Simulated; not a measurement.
Method: DFT PBE, scalar-relativistic, plane waves, PAW. Plane waves to 420 eV, a 10×10×8 mesh through Γ for the 5-atom cell and 0.10 eV Gaussian smearing; no spin polarisation.

The zero of energy is the elements' standard structures at the same level; no fitted shifts are applied. The references include crystalline Hg.

Problem. Suggest a trial structure for a monoclinic metal with formula Li₃Hg₂, with a formation energy near −0.34 eV/atom and a density near 7.66 g/cm³, in a cell of 5 atoms.

Solution. Li₃Hg₂, space group C2/m (No. 12). Around Li on a site of symmetry m lie 6 Li at 2.81–3.10 Å and 6 Hg at 2.83–2.98 Å; Li on a site of symmetry 2/m has 4 Hg at 2.87 Å, 6 Li at 2.96–3.05 Å and 2 Hg at 3.09 Å; Hg is surrounded by 9 Li at 2.83–3.09 Å and 3 Hg at 3.03–3.12 Å.

Space group C2/m (No. 12). a = 9.252 Å, b = 4.209 Å, c = 6.582 Å, α = 90.00°, β = 134.48°, γ = 90.00°
```csv
atom,site,symmetry,x,y,z
Li,4i,m,0.9149,0.5000,0.6118
Li,2a,2/m,0.0000,0.0000,0.0000
Hg,4i,m,0.2144,0.0000,0.7940
```

| Property | Result |
| --- | --- |
| Volume per atom | 18.29 Å³ |
| Density | 7.66 g/cm³ |
| Formation energy | −0.34 eV/atom |
| Gap on the 10×10×8 mesh of the 5-atom cell | 0 eV (a metal) |

It was reached by relaxing an invented guess, and it needn't be the stable form of this composition. Other answers may fit too; this one was computed.

Spin–orbit coupling, which can matter for Hg, is left out. A structure relaxed within its symmetry needn't be a true minimum.

Wall-clock times with 5 atoms in the input, where recorded: PBE single point, 5.8 s; PBE cell relaxation, 3.8 min. They ran on one thread of Intel Xeon Platinum 8259CL (Skylake/Cascade Lake). Launch command: `dft run input.yaml --threads 1 --pin off --max-ram 3072MiB --backend cpu --events-out ev --progress --plain --runs-dir out`. This isn't a like-for-like benchmark. The hosts were shared, and the program was a development build.
